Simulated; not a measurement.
## Thickness series of a Al/LiH/Al junction

Wanted: T(E), the conductance and its decay constant for Al/LiH/Al. Both electrodes are Al fcc(111); the barrier is LiH rock salt(111) (Li and H faces). In the first transport cell, after relaxation, the nearest pair of electrode and barrier is Al–Li at 2.77 Å, along the normal, at the lower face and Al–H at 2.44 Å, at a slant, too long for a bond, at the upper one. A gap without bonds adds to the barrier. All share a net of side 2.835 Å, which strains the lower electrode by -0.8 % and the barrier by +0.0 %, against typed lattice constants near PBE's. The first steps treat the bulk electrodes alone.

Main program and level: unnamed code; PBE DFT, plane waves, PAW files, in the first sound run; inputs show where later runs differ.

Report form: the programs' logs are mostly left out.

## 1. Set-up

Symmetry: R-3m, No. 166, trigonal system. Conventional cell: a = 2.835 Å, b = 2.835 Å, c = 7.035 Å, α = 90.00°, β = 90.00°, γ = 120.00°. Nearest to Al lie 12 Al at 2.83 to 2.86 Å.

## 2. Layer spacing of the electrode

The electrode is held to the junction's net and relaxed along the normal; its spacing is used for the ideal lead layers.

Input file input.yaml:

```yaml
crystal:
  lattice:
    - [2.835, 0.0, 0.0]
    - [-1.4175, 2.4551820197, 0.0]
    - [0.0, 0.0, 7.0347125518]
  atoms:
    - { symbol: Al, position: [0.0, 0.0, 0.0] }
    - { symbol: Al, position: [0.3333333333, 0.6666666667, 0.3333333333] }
    - { symbol: Al, position: [0.6666666667, 0.3333333333, 0.6666666667] }
kpoints:
  mp_grid: { grid: [18, 18, 4] }
scf:
  occupations: { method: fermi_dirac, width: 0.1 }
  max_iter: 150
hamiltonian:
  xc: pbe
relax:
  f_tol: 0.01
  max_steps: 40
  cell: { fix: [a, b, angles] }
```

The run is started by

```sh
$ dft run input.yaml --threads 4 --pin off --max-ram 12288MiB --backend cpu --events-out ev --progress --plain --runs-dir out
```

Run time: 3.8 s. Hardware: 4 threads of Arm Neoverse V2, shared host; peak memory 0.35 GiB.

Relaxation path:

```tsv
step	energy less that of the first step (eV)	largest force component (eV/Å)	pressure (GPa)	volume (Å³)
1	0.0000	0.0000	0.87	48.96
2	-0.0004	0.0000	1.22	48.76
3	-0.0004	0.0000	1.17	48.78
4*	-0.0004	0.0000	1.17	48.78
```

Relaxation steps marked * repeat the geometry before them on a plane-wave basis chosen anew for their cell, so energy and pressure can jump there.

The run keeps the 36 symmetry operations that it works with, so distortions that break them were not tested.

```tsv
conventional cell, symmetrised	before	after	change
a (Å)	2.835	2.835	-0.0 %
b (Å)	2.835	2.835	-0.0 %
c (Å)	7.035	7.009	-0.4 %
volume (Å³/atom)	16.32	16.26	-0.4 %
```

The relaxed structure:

```xyz
3
Lattice="2.8350 0.0000 0.0000 -1.4175 2.4552 0.0000 0.0000 0.0000 7.0085" Properties=species:S:1:pos:R:3 pbc="T T T"
Al    0.0000    0.0000    0.0000
Al    0.0000    1.6368    2.3362
Al    1.4175    0.8184    4.6724
```

Numbers from this step:

- free energy: -1612.5300 eV
- Fermi energy: 8.100 eV
- pressure: 1.172 GPa

The cell shrank by 0.4 % in volume.

## 3. Relaxation

System of this step: Al/LiH/Al. The cell holds 16 atoms: 8 Al, 4 Li and 4 H. Cell: a = 2.835 Å, b = 2.835 Å, c = 41.814 Å, α = 90.0°, β = 90.0°, γ = 120.0°. Vacuum lies along c.

Tunnelling depends exponentially on distance, so the interfaces are relaxed first. A short slab in vacuum serves: only the barrier and the layers next to it are taken over, and later cells can add or drop layers in the barrier's middle. The dipole correction removes the field that unlike faces would set up across the vacuum.

Input file input.yaml:

```yaml
crystal:
  lattice:
    - [2.835, 0.0, 0.0]
    - [-1.4175, 2.4551820197, 0.0]
    - [0.0, 0.0, 41.8135327244]
  atoms:
    - { symbol: Al, position: [0.0, 0.0, 0.1913256183] }
    - { symbol: Al, position: [0.33333333, 0.66666667, 0.2474056486] }
    - { symbol: Al, position: [0.66666667, 0.33333333, 0.3034856789] }
    - { symbol: Al, position: [0.0, 0.0, 0.3595657093] }
    - { symbol: Li, position: [0.0, 0.0, 0.4203115931] }
    - { symbol: H, position: [0.33333333, 0.66666667, 0.447999511] }
    - { symbol: Li, position: [0.66666667, 0.33333333, 0.4756874288] }
    - { symbol: H, position: [0.0, 0.0, 0.5033753467] }
    - { symbol: Li, position: [0.33333333, 0.66666667, 0.5310632646] }
    - { symbol: H, position: [0.66666667, 0.33333333, 0.5587511825] }
    - { symbol: Li, position: [0.0, 0.0, 0.5864391003] }
    - { symbol: H, position: [0.33333333, 0.66666667, 0.6141270182] }
    - { symbol: Al, position: [0.66666667, 0.33333333, 0.6404342907] }
    - { symbol: Al, position: [0.0, 0.0, 0.6965143211] }
    - { symbol: Al, position: [0.33333333, 0.66666667, 0.7525943514] }
    - { symbol: Al, position: [0.66666667, 0.33333333, 0.8086743817] }
kpoints:
  mp_grid: { grid: [12, 12, 1] }
scf:
  occupations: { method: fermi_dirac, width: 0.1 }
  max_iter: 150
hamiltonian:
  xc: pbe
efield:
  axis: 3
  dipole_correction: true
relax:
  f_tol: 0.04
  max_steps: 60
output:
  forces: true
```

It took 19 s on 4 threads; peak memory 0.63 GiB; 72 s of CPU time.

Step by step:

```tsv
step	energy less that of the first step (eV)	largest force component (eV/Å)
1	0.0000	0.9241
2	-0.1672	0.3691
3	-0.2452	0.1972
4	-0.2746	0.0609
5	-0.2767	0.0562
6	-0.2775	0.0178
```

Forces are held to the 6 operations that the run works with; a distortion that breaks them can't arise in this run.

The atoms that moved most (Å):

```tsv
atom	dx	dy	dz	length
Al14	0.000	0.000	0.557	0.557
Al15	0.000	0.000	0.535	0.535
Al16	0.000	0.000	0.535	0.535
Al13	0.000	0.000	0.515	0.515
Al1	0.000	0.000	-0.332	0.332
Al2	0.000	0.000	-0.305	0.305
Al3	0.000	0.000	-0.301	0.301
Al4	0.000	0.000	-0.278	0.278
```

Numbers from this step:

```yaml
free_energy: -5183.5826 eV
fermi_energy: 2.998 eV
```

The largest force component on a free atom ends at 0.018 eV/Å. At one or more of this run's solves the program warned of density in the dipole ramp over its bound, where dipole, forces and levels can be off.

## 4. T(E) of the junction

This step: PBE DFT, plane waves, PAW files; ballistic transmission by layer matching between semi-infinite leads.

System of this step: Al/LiH/Al. The cell holds 24 atoms: 16 Al, 4 Li and 4 H. Its edges and angles: a = 2.835 Å, b = 2.835 Å, c = 59.327 Å, α = 90.0°, β = 90.0°, γ = 120.0°. Regions: left electrode, 8 atoms (8 Al); barrier, 8 atoms (4 Li and 4 H); right electrode, 8 atoms (8 Al). Vacuum lies along c.

The relaxed core is set between ideal electrode layers (this cell holds 8 atomic planes between the electrodes; where that differs from the relaxed slab, whole periods were copied in or cut out without a new relaxation), which the solver continues as semi-infinite leads. A wide energy window on a coarse mesh (18×18) shows where the Fermi level lies against the barrier's bands; the projected density of states shows how far the metals' states reach in.

Input file input.yaml:

```yaml
crystal:
  lattice:
    - [2.835, 0.0, 0.0]
    - [-1.4175, 2.4551820197, 0.0]
    - [0.0, 0.0, 59.3265664027]
  atoms:
    - { symbol: Al, position: [0.66666667, 0.33333333, 0.1179909849] }
    - { symbol: Al, position: [0.0, 0.0, 0.1573692383] }
    - { symbol: Al, position: [0.33333333, 0.66666667, 0.1967474917] }
    - { symbol: Al, position: [0.66666667, 0.33333333, 0.2361257451] }
    - { symbol: Al, position: [0.0, 0.0, 0.2755039986] }
    - { symbol: Al, position: [0.33333333, 0.66666667, 0.314882252] }
    - { symbol: Al, position: [0.66666667, 0.33333333, 0.3542605054] }
    - { symbol: Al, position: [0.0, 0.0, 0.3941741056] }
    - { symbol: Li, position: [0.0, 0.0, 0.4408413043] }
    - { symbol: H, position: [0.33333333, 0.66666667, 0.4576502617] }
    - { symbol: Li, position: [0.66666667, 0.33333333, 0.4800440083] }
    - { symbol: H, position: [0.0, 0.0, 0.4970837473] }
    - { symbol: Li, position: [0.33333333, 0.66666667, 0.5191322621] }
    - { symbol: H, position: [0.66666667, 0.33333333, 0.5361615742] }
    - { symbol: Li, position: [0.0, 0.0, 0.5582544698] }
    - { symbol: H, position: [0.33333333, 0.66666667, 0.5750618647] }
    - { symbol: Al, position: [0.66666667, 0.33333333, 0.6055065379] }
    - { symbol: Al, position: [0.0, 0.0, 0.6457394946] }
    - { symbol: Al, position: [0.33333333, 0.66666667, 0.685117748] }
    - { symbol: Al, position: [0.66666667, 0.33333333, 0.7244960014] }
    - { symbol: Al, position: [0.0, 0.0, 0.7638742549] }
    - { symbol: Al, position: [0.33333333, 0.66666667, 0.8032525083] }
    - { symbol: Al, position: [0.66666667, 0.33333333, 0.8426307617] }
    - { symbol: Al, position: [0.0, 0.0, 0.8820090151] }
kpoints:
  mp_grid: { grid: [12, 12, 1] }
scf:
  occupations: { method: fermi_dirac, width: 0.1 }
  max_iter: 150
hamiltonian:
  xc: pbe
output:
  transmission:
    kmesh: [18, 18]
    e_range: [-4, 2]
    de: 0.1
    leads: [[3, 4], [20, 21]]
  dos: { projected: true, e_range: [-6, 5], de: 0.05 }
  write_potential: true
  write_density: true
  volumetric_format: npy
  elf: true
```

It took 56 s on 4 threads; peak memory 1 GiB.

This step gave:

```yaml
free_energy: -9483.6790 eV
fermi_energy: 4.725 eV
level_to_which_the_leads_are_filled: 0 eV from the Fermi level
transmission_at_the_fermi_level_a_spin_zone_mean: 0.003847
channels_of_the_lower_lead: 1.336
channels_of_the_upper_lead: 1.336
potential_step_in_the_lower_lead: 14.7 meV
potential_step_in_the_upper_lead: 11.7 meV
```

One spin. The transmission, zone mean by energy, zero at the Fermi level:

```tsv
energy (eV)	transmission, zone mean
-4.00	0.125
-3.80	0.116
-3.60	0.0986
-3.40	0.0646
-3.20	0.0605
-3.00	0.0685
-2.80	0.0462
-2.60	0.0133
-2.30	0.00498
-2.10	0.00336
-1.90	0.00242
-1.70	0.00211
-1.50	0.00203
-1.30	0.00194
-1.10	0.00213
-0.90	0.00230
-0.70	0.00242
-0.50	0.00323
-0.30	0.00289
-0.10	0.00352
0.00	0.00385
0.10	0.00437
0.30	0.00594
0.60	0.0101
0.80	0.0202
1.00	0.0579
1.20	0.0886
1.40	0.0981
1.60	0.113
1.80	0.146
2.00	0.166
```

One spin. Table of open channels, zone mean by energy, zero at the Fermi level:

```tsv
energy (eV)	lower lead	upper lead
-4.00	1.06	1.06
-3.80	1.06	1.06
-3.60	1.06	1.06
-3.40	1.15	1.15
-3.20	1.15	1.15
-3.00	1.19	1.15
-2.80	1.23	1.23
-2.60	1.14	1.14
-2.30	1.12	1.10
-2.10	1.14	1.14
-1.90	1.05	1.05
-1.70	1.09	1.05
-1.50	1.10	1.10
-1.30	1.17	1.15
-1.10	1.21	1.21
-0.90	1.23	1.23
-0.70	1.21	1.21
-0.50	1.24	1.24
-0.30	1.23	1.26
-0.10	1.24	1.24
0.00	1.34	1.34
0.10	1.37	1.37
0.30	1.37	1.37
0.60	1.48	1.48
0.80	1.47	1.48
1.00	1.52	1.52
1.20	1.54	1.54
1.40	1.50	1.50
1.60	1.63	1.63
1.80	1.65	1.65
2.00	1.67	1.67
```

Transmission over k1 and k2. At 0.0000 eV from the Fermi level.

Values in units of 1e-2, 12 rows by 16 columns, each cell a mean:
```
0.7 0.4 0.4 0.3 0.3 0.3 0.3 0.4 0.4 0.7 0.4 0.1 0.0 0.0 0.1 0.4
0.2 0.3 0.4 0.5 0.5 0.5 0.5 0.5 0.5 0.4 0.2 0.0 0.0 0.0 0.0 0.1
0.1 0.2 0.5 0.6 0.6 0.5 0.5 0.5 0.6 0.5 0.4 0.2 0.1 0.0 0.0 0.0
0.1 0.2 0.4 0.5 0.5 0.5 0.5 0.5 0.5 0.5 0.5 0.4 0.2 0.1 0.1 0.1
0.6 0.3 0.5 0.5 0.5 0.5 0.5 0.5 0.5 0.5 0.5 0.5 0.5 0.4 0.4 0.6
1.0 0.4 0.5 0.6 0.6 0.5 0.5 0.5 0.5 0.5 0.5 0.5 0.6 0.5 0.5 0.5
0.8 0.7 0.4 0.4 0.5 0.5 0.5 0.5 0.5 0.5 0.5 0.5 0.5 0.5 0.4 0.3
0.2 0.3 0.2 0.2 0.4 0.5 0.5 0.5 0.5 0.5 0.5 0.5 0.5 0.5 0.4 0.3
0.1 0.0 0.0 0.0 0.1 0.3 0.5 0.6 0.6 0.5 0.5 0.5 0.6 0.5 0.4 0.2
0.0 0.0 0.0 0.0 0.0 0.1 0.3 0.4 0.6 0.6 0.5 0.5 0.6 0.6 0.4 0.3
0.6 0.3 0.0 0.0 0.0 0.1 0.4 0.6 0.4 0.4 0.4 0.3 0.3 0.3 0.4 0.4
1.1 0.7 0.2 0.0 0.1 0.1 0.4 0.9 0.9 0.7 0.3 0.1 0.1 0.1 0.4 0.7
```
Columns: k1 (b1) from -0.5 to 0.444; rows upwards: k2 (b2) from -0.5 to 0.444.

Open channels of the lower lead over k1 and k2. At 0.0000 eV from the Fermi level.

Ten even steps from '_' (0.00) to '@' (3.00):
```
**--****------****--********--******
********--------**********@@----@@**
--****--------------****--**--__--**
------------------------------------
------------------------------**@@**
--------------------------------****
****--------------------------******
******------------------------******
**--**--------------------------**--
********------------------------****
********--------------------------**
--****------------------------------
--**@@**----------------------------
------------------------------------
--**--__--**--****--------------****
****@@----@@**********--------******
********--********--****------****--
******--------**********--------****
```
Columns: k1 (b1) from -0.5 to 0.444; rows upwards: k2 (b2) from -0.5 to 0.444.

Projected DOS an atom over height of the atomic layer and energy from the Fermi level. Layers: Al Al Al Al Al Al Al Al Li H Li H Li H Li H Al Al Al Al Al Al Al Al; projections on atoms miss part of the total, and the computed bands can run out at the top of the range; a column is the mean of 2 neighbouring layers, the last of those left over.

Ten even steps from '0' (0.004 states/eV) to '9' (0.519 states/eV), each cell a mean:
```
444411103333
555511115555
655511116666
766713217767
877713118778
977921019779
877710009778
988820007777
766710019778
866800007667
866800018778
877900017778
666700016776
666600015566
766700116667
777702427777
666614525666
666734425566
555654435556
666665436665
555654326555
555543226555
```
Columns: height of the atomic layer (Å) from 8.17 to 51.2 (not evenly spaced); rows upwards: energy from the Fermi level (eV) from -6 to 5.

ELF in the ca plane at fractional y = 0.000, with atoms of Al and Li and H within 0.2 Å of it. It is the smooth field of the valence electrons, not physical close to the nuclei.

Values in units of 1e-1, 5 rows by 16 columns, each cell a mean:
```
 1.1  4.4  9.9  6.1  1.4  1.6  4.6  1.2  5.2  6.3  4.3  1.1  5.4  6.0  3.9  3.9
 6.0  1.0  6.0  2.1  4.1  3.9  1.9  4.5  5.2  6.2  5.0  5.6  5.2  5.8  5.5  5.5
 8.0  0.4  1.5  0.5  4.8  5.8  4.1  6.3  4.8  5.5  4.8  6.1  4.8  5.1  6.0  5.9
 4.0  2.0  8.5  3.6  3.1  2.5  1.2  3.1  5.3  6.4  5.0  4.1  5.5  6.1  5.0  5.0
 0.7  5.0 10.0  6.7  1.0  2.2  6.7  0.9  5.2  6.2  3.9  1.1  5.3  5.8  3.5  3.5
```
Columns run along c (16.0 Å, from fractional 0.46 to 0.73 of the cell), rows up along a (2.8 Å). Atoms in or near the plane, at fractional coordinates: H at (0.50, 0.00), Li at (0.56, 0.00), Al at (0.65, 0.00).

Valence density in the ca plane at fractional y = 0.000, with atoms of Al and Li and H within 0.2 Å of it. It is the smooth field of the valence electrons, not physical close to the nuclei.

Ten steps, logarithmic in the rise over the least value, from '0' (0.1 e/Å³) to '9' (7.0 e/Å³), each cell a mean:
```
00001355420000028850001222222210122222211112
00000233210000003310011222222221222222221122
11000111100011100011111222222222222222222222
22100000000112110012211222222222222222222222
21100000000112110011111222222222222222222222
11000122100011101111111222222222222222222222
00001244310000016730001222222211122222221112
00001356420000039961001122222100022222211112
```
Columns run along c (16.0 Å, from fractional 0.46 to 0.73 of the cell), rows up along a (2.8 Å). Atoms in or near the plane, at fractional coordinates: H at (0.50, 0.00), Li at (0.56, 0.00), Al at (0.65, 0.00).

Electrostatic potential energy in the ca plane at fractional y = 0.000, with atoms of Al and Li and H within 0.2 Å of it. With pseudopotentials it is smooth inside the atoms' cores, unlike the true potential.

Ten even steps from '0' (-14 eV) to '9' (7 eV), each cell a mean:
```
31699999999989973153058840016899994169999984
03788778998777885100379974258999898899999997
57886446887435898645799998889998889998889999
89985225786314799888999999999988778998778999
78985335886324799767899998899988788998788999
25887667898657887312589986678998889999889998
12788889999888984021168861027999997589999996
40599999999999972265048830006899982049999983
```
Columns run along c (16.0 Å, from fractional 0.28 to 0.55 of the cell; values clipped at the 3rd and 97th percentile), rows up along a (2.8 Å). Atoms in or near the plane, at fractional coordinates: Al at (0.39, 0.00), Li at (0.44, 0.00), H at (0.50, 0.00).

At the Fermi level the transmission is 0.0038, as a zone mean for one spin on this coarse mesh. At the Fermi level the layers of this cell's barrier hold from 0.0031 to 0.11 states an eV and atom. In the worse lead the potential repeats within 15 meV, which the program lets pass.

(Part 1 of 3 ends here.)

[Logs are printed without paths, hosts, clocks, repeated set-up lines and the standing remarks that a program may print on its own settings, such as how far it seeks lower states.]

[Hosts, paths, dates, database ids (printed as entryN), source tags and the programs' standing remarks are cut or masked in the printed files.]
